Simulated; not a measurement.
# LuN (rocksalt type): maximally localised Wannier functions, part 2 of 3

Aim: build maximally localised Wannier functions for LuN (rocksalt type) from several sets of trial orbitals, and check spreads and centres, and how well the models interpolate the bands. The runs, in order: PBE, anion s p, 6×6×6; PBE, anion s p, 4×4×4; PBE, anion s p, 8×8×8; PBE, anion p, 6×6×6; PBE, metal d and anion p, 6×6×6; PBE, metal d, 6×6×6; r2SCAN, anion s p, 6×6×6; r2SCAN, metal d and anion p, 6×6×6; HSE06, anion s p, 6×6×6; HSE06, metal d, 6×6×6 (level, trial orbitals, Wannier mesh).

Plane waves, PAW; no spin-orbit coupling unless a run is so named. The steps go on from the part before.

## 6. PBE, metal d and anion p, 6×6×6

input.yaml reads:

```yaml
crystal:
  lattice:
    - [0.0, 2.3689063958, 2.3689063958]
    - [2.3689063958, 0.0, 2.3689063958]
    - [2.3689063958, 2.3689063958, 0.0]
  atoms:
    - { symbol: Lu, position: [0.0, 0.0, 0.0] }
    - { symbol: "N", position: [0.5, 0.5, 0.5] }
kpoints:
  mp_grid: { grid: [8, 8, 8] }
  band_path:
    path:
      - [[0.0, 0.0, 0.0], [0.5, -7.151870601342e-34, 0.5], [0.625, 0.25, 0.625]]
      - [[0.375, 0.375, 0.75], [0.0, 0.0, 0.0], [0.5, 0.5, 0.5], [0.5, 0.25, 0.75], [0.5, -7.151870601342e-34, 0.5]]
    npoints: 10
hamiltonian:
  xc: pbe
scf:
  occupations: { method: fermi_dirac, width: 0.02 }
  n_extra_bands: 6
output:
  forces: false
  stress: false
  eigenvalues: true
  wannier:
    kmesh: [6, 6, 6]
    projections: [{ species: Lu, l: d, shell: 5 }, { species: "N", l: p, shell: 2 }]
    minimise: true
    write_hr: true
    conv_tol: 1.0e-08
    max_iter: 3000
```

Run with:

```sh
dft run input.yaml --threads 4 --pin off --max-ram 3686MiB --backend cpu --events-out ev --progress --plain --runs-dir out
```

Standard output:

```text
Warning: RAYON_NUM_THREADS=4 ignored (pool sized by the plan → 4); use --threads N
Lu: projections on atomic orbitals take those of the free atom [Kr 4d10] 4f14 5s2 5p6 5d1 6s2, of charge +0.00 (hamiltonian.pseudopotentials.projection_atoms); the dataset's partial waves leave at most 5.1e-5 of an orbital's norm unspanned inside its sphere
scf.n_extra_bands = 6 over 15 filled bands (N_el = 30.0): the run solves 21 bands
Engine: dft, aarch64-unknown-linux-gnu
Pseudopotentials: kind: paw
Pseudopotential: Lu, paw, valence charge 25, recommended cutoff 420 eV (normal), Lu.paw
Pseudopotential: N, paw, valence charge 5, recommended cutoff 420 eV (normal), N.paw
Functional definition: PBE
  parameter kappa = 0.804
  parameter beta = 0.06672455060314922
  exchange = pbe_x(kappa = kappa, mu = beta*pi^2/3)
  correlation = pbe_c(beta = beta)
Crystal: 2 atoms, lattice volume = 26.587 Å³
Basis set: ecut = 420 eV, 531 PW (Γ)
Bands: 21, of which v1, the nominal top of the filled ones, is band 15 counted from 1 (14 counted from 0)
Symmetry: 48 space group operations
Space group: Fm-3m (ITA 225), of the structure as read, at distance tolerance 3.0e-5 Å
k-points: 29 of 512
Non-local potential: Lu, projectors of the file, l = 0: 3, l = 1: 2, l = 2: 2, l = 3: 3
Non-local potential: N, projectors of the file, l = 0: 2, l = 1: 2, l = 2: 1
PAW form: soft (Blöchl's): semilocal exchange-correlation on the pseudo side does not see the compensation charge
PAW one-centre angular grid: Lu, 590 points (default); XC on 64 Gauss nodes
PAW one-centre angular grid: N, 110 points (default); XC on 64 Gauss nodes
Initial density: superposition of atomic densities (neutral atoms: chi_scale 0, normalization atom), corrected by the library's trained network
Initial wavefunctions: pseudopotential atomic-orbital guess
Functional: x = pbe(κ = 0.804, μ = 0.2195149727645171), c = pbe(β = 0.06672455060314922)
SCF iter   1: F=—  HF=-15119.947365 eV  |F-HF|=—  |Δ(HF+E_count)|=         —  Δρ=6.77e-4  dr2=5.44e-5  ethr=1.77e-3  ⟨swp⟩=5.6  Hψ=3460  notcnv=0
preconditioner: auto → none  [insulator: Δε(μ)=0.150 eV  Ē_g=15.794 eV  σ=0.020 eV  W_gap=0.95  n_scr=14 (ndim 8)  ℏωp=38.1 eV  f_vac=0.000  D(μ)=0.03/eV (n_scr^D=0)  ε∞_Penn≈6.8]
SCF iter   2: F=—  HF=-15119.945227 eV  |F-HF|=—  |Δ(HF+E_count)|=   2.14e-3  Δρ=2.66e-4  dr2=8.02e-6  ethr=1.81e-7  ⟨swp⟩=4.6  Hψ=2227  notcnv=0  defer=29
SCF iter   3: F=—  HF=-15119.945195 eV  |F-HF|=—  |Δ(HF+E_count)|=   3.26e-5  Δρ=2.33e-4  dr2=4.95e-6  ethr=2.67e-8  ⟨swp⟩=3.2  Hψ=1329  notcnv=0  defer=29
SCF iter   4: F=—  HF=-15119.945197 eV  |F-HF|=—  |Δ(HF+E_count)|=   2.45e-6  Δρ=1.17e-4  dr2=9.39e-7  ethr=1.65e-8  ⟨swp⟩=3.1  Hψ=1216  notcnv=0  defer=29
SCF iter   5: F=—  HF=-15119.945200 eV  |F-HF|=—  |Δ(HF+E_count)|=   2.78e-6  Δρ=4.00e-5  dr2=1.50e-7  ethr=3.13e-9  ⟨swp⟩=2.3  Hψ=1007  notcnv=0  defer=29
SCF iter   6: F=-15119.945199 eV  HF=-15119.945199 eV  |F-HF|=8.97e-10  |Δ(HF+E_count)|=   6.33e-7  Δρ=4.68e-6  dr2=9.90e-10  ethr=3.33e-10  ⟨swp⟩=9.2  Hψ=3205  notcnv=0
SCF 1 converged in 6 iterations: F = -15119.945199 eV  dr2 = 9.90e-10
NSCF: frozen V_eff on 62 k-points
NSCF: frozen V_eff on 19 k-points
the Wannier pass solved 19 of the 216 points of its mesh, and has the states at the others by symmetry: states obtained by the crystal's operations at points that were solved too leave a residual of 5.06e-13 eV (read by the count's bands and the next), within 4.17e-6 eV
NSCF: frozen V_eff on 19 k-points
the Wannier pass solved 19 of the 216 points of its mesh, and has the states at the others by symmetry: states obtained by the crystal's operations at points that were solved too leave a residual of 3.63e-13 eV (read by the count's bands and the next), within 4.17e-6 eV
SCF converged after 6 iterations
Free energy (F): -15119.945199 eV
Harris-Foulkes:  -15119.945199 eV  (|F-HF|=8.97e-10)
Internal energy: -15119.945150 eV  (E = F + TS)
E sigma→0 (E₀):  -15119.945175 eV
Entropy (-TS):   -0.000050 eV (-0.025 meV/atom)
Fermi energy:    16.956630 eV
--- Per-component energies (eV) ---
  E_band       = 162.462683
  E_kinetic    = 553.755429
  E_local      = -6130.736047  (includes V_loc(G=0)·N_el)
  E_nonlocal   = 619.501303
  E_hartree    = 2562.288420
  E_xc         = -281.334499
  E_vxc        = -338.773676  (∫ρ·V_xc dr)
  E_paw        = -7500.612249  (= ΣΔE_a)
  E_vpaw       = 334.139901  (= ΣTr[D̂ρ^β])
  E_aug_tail   = 0.000108  (compensation charges beyond the density's cutoff)
  E_ewald      = -4942.807614
  E_smearing   = -0.000050  (= −TS)
  E_closure    = 0.000000  (closes the sum)
  Σ components = -15119.945199   (vs F -15119.945199, Δ=0.00e0)
--- Band table (eV; the first three rows and the last of 29) ---
  k-point 0: bands = ["-37.5395", "-7.9946", "-7.9946", "-7.9946", "2.9127", "13.4144", "13.4144", "13.4144", "13.6142", "13.7979", "13.7979", "13.7979", "17.0325", "17.0325", "17.0325", "20.2114", "20.2114", "20.2114", "20.4920", "22.5024", "22.5024"]
  k-point 1: bands = ["-37.5322", "-8.1374", "-8.0058", "-8.0058", "3.2025", "13.3400", "13.4309", "13.4309", "13.6241", "13.7794", "13.7794", "13.7986", "15.9669", "16.4521", "16.4521", "20.3134", "20.6556", "20.6556", "21.5591", "23.3541", "23.3541"]
  k-point 2: bands = ["-37.5145", "-8.4617", "-8.0327", "-8.0327", "3.9167", "12.9891", "13.4892", "13.4892", "13.6497", "13.7400", "13.7400", "13.8001", "14.4947", "15.4283", "15.4283", "20.7540", "21.7765", "21.7765", "23.3145", "25.2187", "25.2187"]
  k-point 28: bands = ["-37.4729", "-8.4922", "-8.4922", "-8.3136", "4.2794", "13.2902", "13.6332", "13.6332", "13.7314", "13.7314", "13.7519", "13.7890", "14.5626", "14.7388", "14.7388", "21.2338", "21.2338", "25.2436", "25.8804", "26.0648", "29.1177"]
Wannier search: line search 1 of at most 3000: gauge-dependent spread (as the search counts it) 1.6163594 Å², largest recent change 5.8e-1 Å² and fall left 3.4e-3 Å² against conv_tol 1.0e-8 Å², 0 stops escaped
```

Run time: 2.9 s. Hardware: 4 threads of Arm Neoverse N1, shared host; peak memory 0.31 GiB.

wannier.win, as written (k points left out):

```
! dft wannier90 interface
! projections by site (counted from 0) and shell: 0 5D, 1 2P
! states of the run's bands (counted from 1): combinations of 6-21
! their least projectability: 0.2699
num_bands = 8
num_wann  = 8
num_iter  = 2000
conv_tol = 1e-8
conv_window = 5
guiding_centres = true
write_hr = true

begin unit_cell_cart
Ang
  0.0  2.3689063958  2.3689063958
  2.3689063958  0.0  2.3689063958
  2.3689063958  2.3689063958  0.0
end unit_cell_cart

begin atoms_frac
Lu  0.0  0.0  0.0
N  0.5  0.5  0.5
end atoms_frac

mp_grid = 6 6 6
```

wannier.win names the bands that the functions span: combinations of 6-21 (counted from 1; 15 are filled by count, though the bands overlap). Combinations are drawn from entangled bands, so such a model needn't follow any one band.

The head of wannier.spreads.toml:

```toml
omega_i_ang2 = 18.50634102159904
omega_d_ang2 = 0.00000000000000000000000016446568686461173
omega_od_ang2 = 1.607170991349746
omega_total_ang2 = 20.11351201294879
least_projectability = 0.2699401705581215
b_vectors_match_mmn = true
n_iter = 9
converged = true
rejected_fitted_steps = 0
```

The functions (centres in Å, on-site energies from the highest level of the last filled band):

```
n      x      y      z  spread (Å²)  on-site (eV)  nearest atoms  distance (Å)
1  0.000  0.000  0.000        3.032         7.343            Lu1          0.00
2  0.000  0.000  0.000        2.439         4.727            Lu1          0.00
3  0.000  0.000  0.000        2.439         4.727            Lu1          0.00
4  0.000  0.000  0.000        3.033         7.343            Lu1          0.00
5  0.000  0.000  0.000        2.438         4.727            Lu1          0.00
6  2.369  2.369  2.369        2.244        -0.877             N2          0.00
7  2.369  2.369  2.369        2.244        -0.877             N2          0.00
8  2.369  2.369  2.369        2.244        -0.877             N2          0.00
```

The largest hoppings ⟨m, 0|H|n, R⟩, one of each Hermitian pair (signs follow the phases of the functions):

```
m  n      R  distance (Å)  t (eV)
6  1  1 1 0          2.37  -1.971
6  1  0 0 1          2.37   1.971
8  4  1 0 1          2.37   1.706
8  4  0 1 0          2.37  -1.706
7  4  0 1 1          2.37  -1.706
7  4  1 0 0          2.37   1.706
8  3  1 1 0          2.37   1.141
8  3  0 0 1          2.37  -1.141
```

Interpolated bands at the corners of the path, eV from the highest level of the last filled band:

```
point     e1     e2     e3     e4    e5    e6     e7     e8
    Γ  -0.01  -0.01  -0.01   3.18  3.18  3.18   5.47   5.47
    X  -2.43  -0.66  -0.66  -0.15  7.52  7.68   8.83   8.83
    U  -3.08  -2.40  -1.68   2.44  6.78  7.79   8.72   9.58
    K  -3.08  -2.40  -1.68   2.44  6.78  7.79   8.72   9.58
    Γ  -0.01  -0.01  -0.01   3.18  3.18  3.18   5.47   5.47
    L  -5.34  -2.84  -2.84   5.99  6.94  6.94  11.32  11.32
    W  -2.65  -2.35  -2.35   4.20  4.20  8.31   8.91  10.56
    X  -2.43  -0.66  -0.66  -0.15  7.52  7.68   8.83   8.83
```

Along the path each interpolated band stays within 0.28, 0.07, 0.09, 0.50, 0.51, 0.26, 1.15, 1.53 eV of the nearest computed level, from the lowest band up.

Misses of an eV or more mean that the model does not follow those bands.

The least projectability is 0.27: some state is hardly reached by the trial orbitals.

## 7. PBE, metal d, 6×6×6

input.yaml, as its differences from that of step 6:

```diff
@@ -26,3 +26,3 @@
     kmesh: [6, 6, 6]
-    projections: [{ species: Lu, l: d, shell: 5 }, { species: "N", l: p, shell: 2 }]
+    projections: [{ species: Lu, l: d, shell: 5 }]
     minimise: true
@@ -31 +31,5 @@
     max_iter: 3000
+  write_density: true
+  write_potential: true
+  elf: true
+  volumetric_format: npy
```

Run with:

```sh
dft run input.yaml --threads 4 --pin off --max-ram 3686MiB --backend cpu --events-out ev --progress --plain --runs-dir out
```

Standard output:

```text
Warning: RAYON_NUM_THREADS=4 ignored (pool sized by the plan → 4); use --threads N
Lu: projections on atomic orbitals take those of the free atom [Kr 4d10] 4f14 5s2 5p6 5d1 6s2, of charge +0.00 (hamiltonian.pseudopotentials.projection_atoms); the dataset's partial waves leave at most 5.1e-5 of an orbital's norm unspanned inside its sphere
scf.n_extra_bands = 6 over 15 filled bands (N_el = 30.0): the run solves 21 bands
[... 9 set-up lines as earlier in the session ...]
Crystal: 2 atoms, lattice volume = 26.587 Å³
Basis set: ecut = 420 eV, 531 PW (Γ)
Bands: 21, of which v1, the nominal top of the filled ones, is band 15 counted from 1 (14 counted from 0)
[... 2 set-up lines as earlier in the session ...]
k-points: 29 of 512
[... 8 set-up lines as earlier in the session ...]
SCF iter   1: F=—  HF=-15119.947365 eV  |F-HF|=—  |Δ(HF+E_count)|=         —  Δρ=6.77e-4  dr2=5.44e-5  ethr=1.77e-3  ⟨swp⟩=5.6  Hψ=3460  notcnv=0
preconditioner: auto → none  [insulator: Δε(μ)=0.150 eV  Ē_g=15.794 eV  σ=0.020 eV  W_gap=0.95  n_scr=14 (ndim 8)  ℏωp=38.1 eV  f_vac=0.000  D(μ)=0.03/eV (n_scr^D=0)  ε∞_Penn≈6.8]
SCF iter   2: F=—  HF=-15119.945227 eV  |F-HF|=—  |Δ(HF+E_count)|=   2.14e-3  Δρ=2.66e-4  dr2=8.02e-6  ethr=1.81e-7  ⟨swp⟩=4.6  Hψ=2227  notcnv=0  defer=29
SCF iter   3: F=—  HF=-15119.945195 eV  |F-HF|=—  |Δ(HF+E_count)|=   3.26e-5  Δρ=2.33e-4  dr2=4.95e-6  ethr=2.67e-8  ⟨swp⟩=3.2  Hψ=1329  notcnv=0  defer=29
SCF iter   4: F=—  HF=-15119.945197 eV  |F-HF|=—  |Δ(HF+E_count)|=   2.45e-6  Δρ=1.17e-4  dr2=9.39e-7  ethr=1.65e-8  ⟨swp⟩=3.1  Hψ=1216  notcnv=0  defer=29
SCF iter   5: F=—  HF=-15119.945200 eV  |F-HF|=—  |Δ(HF+E_count)|=   2.78e-6  Δρ=4.00e-5  dr2=1.50e-7  ethr=3.13e-9  ⟨swp⟩=2.3  Hψ=1007  notcnv=0  defer=29
SCF iter   6: F=-15119.945199 eV  HF=-15119.945199 eV  |F-HF|=8.97e-10  |Δ(HF+E_count)|=   6.33e-7  Δρ=4.68e-6  dr2=9.90e-10  ethr=3.33e-10  ⟨swp⟩=9.2  Hψ=3205  notcnv=0
SCF 1 converged in 6 iterations: F = -15119.945199 eV  dr2 = 9.90e-10
NSCF: frozen V_eff on 62 k-points
NSCF: frozen V_eff on 19 k-points
the Wannier pass solved 19 of the 216 points of its mesh, and has the states at the others by symmetry: states obtained by the crystal's operations at points that were solved too leave a residual of 5.06e-13 eV (read by the count's bands and the next), within 4.17e-6 eV
NSCF: frozen V_eff on 19 k-points
the Wannier pass solved 19 of the 216 points of its mesh, and has the states at the others by symmetry: states obtained by the crystal's operations at points that were solved too leave a residual of 4.52e-13 eV (read by the count's bands and the next), within 4.17e-6 eV
NSCF: frozen V_eff on 19 k-points
the Wannier pass solved 19 of the 216 points of its mesh, and has the states at the others by symmetry: states obtained by the crystal's operations at points that were solved too leave a residual of 3.49e-13 eV (read by the count's bands and the next), within 4.17e-6 eV
SCF converged after 6 iterations
Free energy (F): -15119.945199 eV
Harris-Foulkes:  -15119.945199 eV  (|F-HF|=8.97e-10)
Internal energy: -15119.945150 eV  (E = F + TS)
E sigma→0 (E₀):  -15119.945175 eV
Entropy (-TS):   -0.000050 eV (-0.025 meV/atom)
Fermi energy:    16.956630 eV
--- Per-component energies (eV) ---
  E_band       = 162.462683
  E_kinetic    = 553.755429
  E_local      = -6130.736047  (includes V_loc(G=0)·N_el)
  E_nonlocal   = 619.501303
  E_hartree    = 2562.288420
  E_xc         = -281.334499
  E_vxc        = -338.773676  (∫ρ·V_xc dr)
  E_paw        = -7500.612249  (= ΣΔE_a)
  E_vpaw       = 334.139901  (= ΣTr[D̂ρ^β])
  E_aug_tail   = 0.000108  (compensation charges beyond the density's cutoff)
  E_ewald      = -4942.807614
  E_smearing   = -0.000050  (= −TS)
  E_closure    = 0.000000  (closes the sum)
  Σ components = -15119.945199   (vs F -15119.945199, Δ=0.00e0)
--- Band table (eV; the first three rows and the last of 29) ---
  k-point 0: bands = ["-37.5395", "-7.9946", "-7.9946", "-7.9946", "2.9127", "13.4144", "13.4144", "13.4144", "13.6142", "13.7979", "13.7979", "13.7979", "17.0325", "17.0325", "17.0325", "20.2114", "20.2114", "20.2114", "20.4920", "22.5024", "22.5024"]
  k-point 1: bands = ["-37.5322", "-8.1374", "-8.0058", "-8.0058", "3.2025", "13.3400", "13.4309", "13.4309", "13.6241", "13.7794", "13.7794", "13.7986", "15.9669", "16.4521", "16.4521", "20.3134", "20.6556", "20.6556", "21.5591", "23.3541", "23.3541"]
  k-point 2: bands = ["-37.5145", "-8.4617", "-8.0327", "-8.0327", "3.9167", "12.9891", "13.4892", "13.4892", "13.6497", "13.7400", "13.7400", "13.8001", "14.4947", "15.4283", "15.4283", "20.7540", "21.7765", "21.7765", "23.3145", "25.2187", "25.2187"]
  k-point 28: bands = ["-37.4729", "-8.4922", "-8.4922", "-8.3136", "4.2794", "13.2902", "13.6332", "13.6332", "13.7314", "13.7314", "13.7519", "13.7890", "14.5626", "14.7388", "14.7388", "21.2338", "21.2338", "25.2436", "25.8804", "26.0648", "29.1177"]
Wannier search: line search 1 of at most 3000: gauge-dependent spread (as the search counts it) 1.2012514 Å², largest recent change 6.8e-2 Å² and fall left 1.4e-4 Å² against conv_tol 1.0e-8 Å², 0 stops escaped
```

It took 3.5 s on 4 threads of Arm Neoverse N1, shared host; peak memory 0.32 GiB.

wannier.win, as written (k points left out):

```
! dft wannier90 interface
! projections by site (counted from 0) and shell: 0 5D
! states of the run's bands (counted from 1): combinations of 6-21
! their least projectability: 0.2699
num_bands = 5
num_wann  = 5
num_iter  = 2000
conv_tol = 1e-8
conv_window = 5
guiding_centres = true
write_hr = true

begin unit_cell_cart
Ang
  0.0  2.3689063958  2.3689063958
  2.3689063958  0.0  2.3689063958
  2.3689063958  2.3689063958  0.0
end unit_cell_cart

begin atoms_frac
Lu  0.0  0.0  0.0
N  0.5  0.5  0.5
end atoms_frac

mp_grid = 6 6 6
```

wannier.win names the bands that the functions span: combinations of 6-21 (counted from 1; 15 are filled by count, though the bands overlap). Combinations are drawn from entangled bands, so such a model needn't follow any one band.

The head of wannier.spreads.toml:

```toml
omega_i_ang2 = 17.242855478135272
omega_d_ang2 = 0.0000000000000000000000018836410708135354
omega_od_ang2 = 1.1913067151714476
omega_total_ang2 = 18.43416219330672
least_projectability = 0.2699401704536561
b_vectors_match_mmn = true
n_iter = 38
converged = true
rejected_fitted_steps = 0
```

The functions (centres in Å, on-site energies from the highest level of the last filled band):

```
n      x      y      z  spread (Å²)  on-site (eV)  nearest atoms  distance (Å)
1  0.000  0.000  0.000        4.130         4.915            Lu1          0.00
2  0.000  0.000  0.000        3.391         3.575            Lu1          0.00
3  0.000  0.000  0.000        3.391         3.575            Lu1          0.00
4  0.000  0.000  0.000        4.132         4.915            Lu1          0.00
5  0.000  0.000  0.000        3.391         3.576            Lu1          0.00
```

The largest hoppings ⟨m, 0|H|n, R⟩, one of each Hermitian pair (signs follow the phases of the functions):

```
m  n       R  distance (Å)  t (eV)
1  1  1 1 -1          4.74   0.987
2  5   0 1 0          3.35  -0.879
5  2   0 1 0          3.35  -0.879
5  3   1 0 0          3.35  -0.879
3  5   1 0 0          3.35  -0.879
2  3  1 -1 0          3.35  -0.878
3  2  1 -1 0          3.35  -0.878
3  3  1 0 -1          3.35   0.801
```

Interpolated bands at the corners of the path, eV from the highest level of the last filled band:

```
point     e1    e2    e3    e4    e5
    Γ   3.18  3.18  3.18  5.47  5.47
    X  -0.15  7.52  7.68  8.83  8.83
    U   1.34  3.88  6.85  7.28  7.56
    K   1.35  3.87  6.85  7.28  7.56
    Γ   3.18  3.18  3.18  5.47  5.47
    L  -5.06  0.77  0.77  7.24  7.24
    W  -0.03  2.02  2.02  7.66  9.48
    X  -0.15  7.52  7.68  8.83  8.83
```

Along the path each interpolated band stays within 2.75, 3.79, 3.96, 1.38, 0.76 eV of the nearest computed level, from the lowest band up.

Misses of an eV or more mean that the model does not follow those bands.

The least projectability is 0.27: some state is hardly reached by the trial orbitals.

## 8. r2SCAN, anion s p, 6×6×6

input.yaml, as its differences from that of step 7:

```diff
@@ -16,3 +16,3 @@
 hamiltonian:
-  xc: pbe
+  xc: r2scan
 scf:
@@ -26,3 +26,3 @@
     kmesh: [6, 6, 6]
-    projections: [{ species: Lu, l: d, shell: 5 }]
+    projections: [{ species: "N", l: s, shell: 2 }, { species: "N", l: p, shell: 2 }]
     minimise: true
@@ -31,5 +31 @@
     max_iter: 3000
-  write_density: true
-  write_potential: true
-  elf: true
-  volumetric_format: npy
```

Run with:

```sh
dft run input.yaml --threads 4 --pin off --max-ram 3686MiB --backend cpu --events-out ev --progress --plain --runs-dir out
```

Standard output, cut to the lines that bear on the results:

```text
Warning: RAYON_NUM_THREADS=4 ignored (pool sized by the plan → 4); use --threads N
Lu: projections on atomic orbitals take those of the free atom [Kr 4d10] 4f14 5s2 5p6 5d1 6s2, of charge +0.00 (hamiltonian.pseudopotentials.projection_atoms); the dataset's partial waves leave at most 5.1e-5 of an orbital's norm unspanned inside its sphere
scf.n_extra_bands = 6 over 15 filled bands (N_el = 30.0): the run solves 21 bands
[...]
[... 1 set-up line as earlier in the session ...]
[...]
SCF converged after 8 iterations
Free energy (F): -15132.668269 eV
[...]
E sigma→0 (E₀):  -15132.668259 eV
Entropy (-TS):   -0.000020 eV (-0.010 meV/atom)
Fermi energy:    16.972725 eV
[...]
--- Band table (eV; the first three rows and the last of 29) ---
[... band rows left out ...]
[...]
Wannier search: line search 1 of at most 3000: gauge-dependent spread (as the search counts it) 1.4184259 Å², largest recent change 4.1e-2 Å² and fall left 7.4e-5 Å² against conv_tol 1.0e-8 Å², 0 stops escaped
```

Run time: 3.4 s. Hardware: 4 threads of Arm Neoverse N1, shared host; peak memory 0.34 GiB.

wannier.win names the bands that the functions span: 5, combinations of 6-15 (counted from 1; 15 are filled). Combinations are drawn from entangled bands, so such a model needn't follow any one band.

The head of wannier.spreads.toml:

```toml
omega_i_ang2 = 9.378440223896376
omega_d_ang2 = 0.0014874411108428897
omega_od_ang2 = 0.8672860325359676
omega_total_ang2 = 10.247213697543186
least_projectability = 0.7163388529283761
b_vectors_match_mmn = true
n_iter = 38
converged = true
rejected_fitted_steps = 2
```

The functions (centres in Å, on-site energies from the top of the filled bands):

```
n      x      y      z  spread (Å²)  on-site (eV)  nearest atoms  distance (Å)
1  2.130  2.608  2.608        2.562        -5.324             N2          0.41
2  2.608  2.130  2.608        2.562        -5.324             N2          0.41
3  2.130  2.130  2.130        2.562        -5.324             N2          0.41
4  2.608  2.608  2.130        2.562        -5.324             N2          0.41
```

Along the path each interpolated band stays within 0.01, 0.37, 0.16, 0.10 eV of the nearest computed level, from the lowest band up.

(Continued in part 3 of 3.)
